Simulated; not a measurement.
The calculation used an electronic-structure code, DFT PBE, scalar-relativistic, plane waves, PAW. Settings: cutoff 420 eV, Γ-centred meshes spaced at most about 0.3 Å⁻¹, and about 0.25 Å⁻¹ or finer for metals (2π included), Gaussian smearing. No spin polarisation.

Temperature and zero-point effects are left out.

Problem. Which of these relaxed structures of MgCd2Te3 is the lowest in energy?
A.

```cif
data_structure
_symmetry_space_group_name_H-M 'P6/mmm'
_symmetry_Int_Tables_number 191
_cell_length_a 6.6799
_cell_length_b 6.6799
_cell_length_c 4.9707
_cell_angle_alpha 90.000
_cell_angle_beta 90.000
_cell_angle_gamma 120.000
_cell_volume 192.09
loop_
_atom_site_label
_atom_site_type_symbol
_atom_site_symmetry_multiplicity
_atom_site_Wyckoff_symbol
_atom_site_fract_x
_atom_site_fract_y
_atom_site_fract_z
_atom_site_occupancy
Mg1 Mg 1 a 0.00000 0.00000 0.00000 1
Cd1 Cd 2 c 0.33333 0.66667 0.00000 1
Te1 Te 3 g 0.50000 0.00000 0.50000 1
```

B.

```cif
data_structure
_symmetry_space_group_name_H-M 'Cmmm'
_symmetry_Int_Tables_number 65
_cell_length_a 6.1959
_cell_length_b 13.2662
_cell_length_c 4.5884
_cell_angle_alpha 90.000
_cell_angle_beta 90.000
_cell_angle_gamma 90.000
_cell_volume 377.15
loop_
_atom_site_label
_atom_site_type_symbol
_atom_site_symmetry_multiplicity
_atom_site_Wyckoff_symbol
_atom_site_fract_x
_atom_site_fract_y
_atom_site_fract_z
_atom_site_occupancy
Mg1 Mg 2 a 0.00000 0.00000 0.00000 1
Cd1 Cd 4 j 0.00000 0.35522 0.50000 1
Te1 Te 4 j 0.00000 0.14091 0.50000 1
Te2 Te 2 b 0.50000 0.00000 0.00000 1
```

C.

```cif
data_structure
_symmetry_space_group_name_H-M 'P3m1'
_symmetry_Int_Tables_number 156
_cell_length_a 4.6586
_cell_length_b 4.6586
_cell_length_c 11.3731
_cell_angle_alpha 90.000
_cell_angle_beta 90.000
_cell_angle_gamma 120.000
_cell_volume 213.76
loop_
_atom_site_label
_atom_site_type_symbol
_atom_site_symmetry_multiplicity
_atom_site_Wyckoff_symbol
_atom_site_fract_x
_atom_site_fract_y
_atom_site_fract_z
_atom_site_occupancy
Mg1 Mg 1 a 0.00000 0.00000 0.25157 1
Cd1 Cd 1 c 0.66667 0.33333 0.91796 1
Cd2 Cd 1 b 0.33333 0.66667 0.58125 1
Te1 Te 1 a 0.00000 0.00000 0.00352 1
Te2 Te 1 b 0.33333 0.66667 0.32909 1
Te3 Te 1 c 0.66667 0.33333 0.66660 1
```

Solution. C. The next of these, B, lies 152 meV/atom higher. Forms: C P3m1; B Cmmm; A P6/mmm. Counting Te atoms around Cd and Mg (those within 1.25 times the shortest such distance or 1.15 times the sum of covalent radii; the shortest distance is added where it is long for a bond): C has Mg 4, Cd 4; B has Mg 6, Cd 5; A has Mg 12 from 4.2 Å, Cd 6. All come from invented guesses.

Spin–orbit coupling, which can matter for Te, is left out. Cells relaxed within their symmetry can be saddle points. Some candidate types were left out of the draw beforehand, so a known form may be missing.
